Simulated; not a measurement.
Relaxed free-standing sheet of LuTeCl:

```xyz
3
Lattice="3.9493 0.0000 0.0000 -1.9747 3.4202 0.0000 0.0000 0.0000 32.0000" Properties=species:S:1:pos:R:3 pbc="T T F"
Lu    0.0000    0.0000   15.9662
Te    0.0000    2.2801   17.7774
Cl    0.0000    2.2801   14.2565
```

Computed with an electronic-structure code, DFT PBE+D3(BJ), scalar-relativistic, plane waves, PAW. Cutoff 420 eV; k points 9×9×1 on the computed 3-atom cell (Γ-centred); Gaussian smearing, width 0.02 eV; no spin polarisation. No periodic images along c.

* Band gap on the sampled k points: 1.03 eV
* Least direct gap: 1.52 eV
* Ionisation potential from the Kohn-Sham band edge: 5.64 eV (top face), 4.93 eV (bottom face)
* Electron affinity from the Kohn-Sham band edge: 4.61 eV (top face), 3.90 eV (bottom face)
* Bader charges (e): Lu1 1.72, Te2 -0.95, Cl3 -0.77

Spin-orbit coupling is left out, which matters for the bands of heavy elements. The sheet is a generated trial structure of the 1H type, which may not exist.

The PBE+D3(BJ) single point behind this (3 atoms in its input) took 43 s (wall time) on 2 threads of Arm Neoverse V2, with a peak memory of 0.79 GiB. The host was shared with other jobs. The program was a development build.
